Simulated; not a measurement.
**Structure search for BO**

These are results of an electronic-structure code, DFT PBE, scalar-relativistic, plane waves, PAW, not measurements. Settings: cutoff 420 eV, Γ-centred meshes spaced at most about 0.3 Å⁻¹, and about 0.25 Å⁻¹ or finer for metals (2π included), Gaussian smearing. No spin polarisation.

The zero of energy is the elements' standard structures at the same level (O₂ as a molecule); no fitted shifts are applied.

Temperature and zero-point effects are left out. The comparison covers the computed candidates alone. Weakly bound directions are ill-defined at this level, which has no dispersion term (R3m, Fmm2, P6_3/mmc, P2_13), and this can change margins and order among such cells. Kohn–Sham gaps at this level usually fall short of measured ones. In R3m, Fmm2, P6/mmm, P-6m2, Pm-3m an odd number of electrons in the primitive cell allows no gap without spin; a larger cell or a magnetic state could open one.

Invented guesses were relaxed alike, and ends that match in structure were merged. ΔE counts from the first row. Coordination counts O atoms around B (those within 1.25 times the shortest such distance or 1.15 times the sum of covalent radii; a plus sign parts nearer from farther groups; the shortest distance is added where it is long for a bond; a slash parts the counts of unlike sites). The ends were matched against large subsets of the Crystallography Open Database and the Materials Project, so a missing match doesn't prove that a structure is unreported.

```
#                                                     reached from               type and space group  atoms  Å³/atom      coordination  ΔE (meV/atom)  gap on mesh (eV)  in databases
1                                     random cell without symmetry                         P1 (No. 1)      8     11.3       B 1+1/2/2+1              0              2.09      no match
2  close-packed anion layers stacked A, repeated with a shift to B                      R3m (No. 160)      2     11.9               B 3           1002              0.00      no match
3                                                   BN type (Fmm2)                      Fmm2 (No. 42)      2      8.9               B 3           1294              0.00      no match
4                                     hexagonal BN type (P6_3/mmc)   hexagonal BN, P6_3/mmc (No. 194)      4     10.1               B 3           1323              0.00      no match
5                                          FeSi (B20) type (P2_13)                    P2_13 (No. 198)      8     11.9               B 1           1730              0.00      no match
6                                               CoSn type (P6/mmm)                   P6/mmm (No. 191)      6      7.2    B 6 from 1.9 Å           2456              0.00      no match
7                                    tungsten carbide type (P-6m2)  tungsten carbide, P-6m2 (No. 187)      2      6.8    B 6 from 1.9 Å           2500              0.00      no match
8                                                 YIn type (Pm-3m)  caesium chloride, Pm-3m (No. 221)      2      6.9    B 8 from 2.1 Å           3113              0.00      no match
9                                          NaTl (B32) type (Fd-3m)                    Fd-3m (No. 227)      4      7.5  B 4+6 from 2.1 Å           3575              0.00      no match
```

The lowest: Space group P1 (No. 1), triclinic, a = 3.984 Å, b = 4.524 Å, c = 5.455 Å, α = 68.7°, β = 86.1°, γ = 79.5°. B on its first site has 2 O at 1.45–1.46 Å, 1 O at 1.65 Å and 1 B at 1.75 Å; around B on its second site lie 1 O at 1.32 Å, 1 O at 1.49 Å and 1 B at 1.72 Å; B on its third site has 2 O at 1.36–1.37 Å and 1 B at 1.72 Å; around B on its fourth site lie 1 O at 1.34 Å, 1 O at 1.45 Å and 1 B at 1.75 Å; around O on its first site lie 2 B at 1.45–1.49 Å and 1 B at 1.65 Å; 3 more sites not described. Its energy over the elements is −1.655 eV/atom. A negative formation energy is needed for stability but isn't enough: competing phases decide. An observed structure of this formula, if there is one, may be missing.

```
CELL_PARAMETERS angstrom
3.98358 0.00000 0.00000
0.82389 4.44833 0.00000
0.37484 1.94223 5.08347
ATOMIC_POSITIONS crystal
B 0.71862 0.78786 0.47075
B 0.06997 0.25450 0.39545
B 0.37628 0.26750 0.15658
B 0.35868 0.73084 0.67591
O 0.03496 0.91656 0.55965
O 0.32879 0.49943 0.91003
O 0.86276 0.46980 0.47075
O 0.65036 0.02437 0.20513
```

The second: Space group R3m (No. 160), trigonal, a = 2.392 Å, c = 14.469 Å. B has 3 O at 1.51 Å; around O lie 3 B at 1.51 Å. Counting O atoms around B, the first has B 1+1/2/2+1 and the second has B 3. The first holds B–B pairs (shortest 1.72 Å); in the second the shortest B–B distance is 2.39 Å. Cells relaxed within their symmetry can be saddle points.

```cif
data_structure
_symmetry_space_group_name_H-M 'P 1'
_symmetry_Int_Tables_number 1
_cell_length_a 5.0169
_cell_length_b 5.0169
_cell_length_c 5.0169
_cell_angle_alpha 27.582
_cell_angle_beta 27.582
_cell_angle_gamma 27.582
_cell_volume 23.90
loop_
_atom_site_label
_atom_site_type_symbol
_atom_site_fract_x
_atom_site_fract_y
_atom_site_fract_z
_atom_site_occupancy
B1 B 0.26703 0.26703 0.26703 1
O1 O 0.97515 0.97515 0.97515 1
```

Some structure types and database cells were kept out of the candidates from the start, so a known form may be missing.
